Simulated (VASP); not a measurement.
# MgSe (zincblende): one r²SCAN relaxation of cell and atoms in two programs

Start cell

```yaml
crystal:
  lattice:
    - [0.00000, 2.99757, 2.99757]
    - [2.99757, 0.00000, 2.99757]
    - [2.99757, 2.99757, 0.00000]
  atoms:
    - { symbol: Mg, position: [0.00000, 0.00000, 0.00000] }
    - { symbol: Se, position: [0.25000, 0.25000, 0.25000] }
```

The two codes use different PAW datasets and cutoffs. VASP's cell holds 8 valence electrons and the unnamed code's 26.

Cutoffs: 600 eV in VASP, 500 eV in the unnamed code. k meshes: 6×6×6 and 6×6×6.

|  | VASP | unnamed code |
| --- | --- | --- |
| relaxed cell vector lengths | 4.199, 4.199, 4.199 Å | 4.205, 4.205, 4.205 Å |
| relaxed cell volume | 52.36 Å³ | 52.58 Å³ |
